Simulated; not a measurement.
The calculation used DFT PBE, scalar-relativistic, plane waves, PAW. Plane waves to 420 eV, a 12×12×6 mesh through Γ for the 8-atom cell and 0.10 eV Gaussian smearing; no spin polarisation.

Energies over the elements count from the elements' standard structures at the same level (N₂ as a molecule), with no fitted energy shifts.

**Question.** Suggest a trial structure for a tetragonal metal with formula ZrTi3N4, with a formation energy near −1.67 eV/atom and about 10 Å³ per atom, in a cell of 8 atoms. Its symmetry should be P4/mmm (No. 123).

**Answer.** ZrTi3N4, space group P4/mmm (No. 123). Around Zr lie 6 N at 2.18–2.24 Å, 4 Zr at 3.08 Å and 8 Ti at 3.16 Å; around Ti on a site of symmetry 4/mmm lie 6 N at 2.10–2.18 Å; around Ti on a site of symmetry 4mm lie 6 N at 2.06–2.28 Å, 8 Ti at 3.00–3.08 Å and 4 Zr at 3.16 Å; N on a site of symmetry 4mm has 5 Ti at 2.10–2.18 Å and 1 Zr at 2.24 Å; 2 more sites not described.

```cif
data_structure
_symmetry_space_group_name_H-M 'P 1'
_symmetry_Int_Tables_number 1
_cell_length_a 3.0847
_cell_length_b 3.0847
_cell_length_c 8.6891
_cell_angle_alpha 90.000
_cell_angle_beta 90.000
_cell_angle_gamma 90.000
_cell_volume 82.68
loop_
_atom_site_label
_atom_site_type_symbol
_atom_site_fract_x
_atom_site_fract_y
_atom_site_fract_z
_atom_site_occupancy
Zr1 Zr 0.00000 0.00000 0.00000 1
Ti1 Ti 0.00000 0.00000 0.50000 1
Ti2 Ti 0.50000 0.50000 0.26259 1
Ti3 Ti 0.50000 0.50000 0.73741 1
N1 N 0.00000 0.00000 0.74170 1
N2 N 0.50000 0.50000 0.50000 1
N3 N 0.00000 0.00000 0.25830 1
N4 N 0.50000 0.50000 0.00000 1
```

| Property | Result |
| --- | --- |
| Volume per atom | 10.33 Å³ |
| Density | 5.84 g/cm³ |
| Energy over the elements | −1.67 eV/atom |
| Gap on the 12×12×6 mesh of the 8-atom cell | 0 eV (a metal) |

The cell was found from a structure generator's guess, not taken from experiment. Other answers may fit too; this one was computed.

Symmetry constrained the relaxation, so the result can be a saddle point.

Wall times with 8 atoms in the input, where recorded: PBE single point, 10 s; PBE cell relaxation (2 runs), 50 s each. They ran on one thread of AMD EPYC 9R45 (Zen 5). Launch command: `dft run input.yaml --threads 1 --pin off --max-ram 2560MiB --backend cpu --events-out ev --progress --plain --runs-dir out`. Each time covers all that its run computed. The hosts were shared, and the program was a development build.
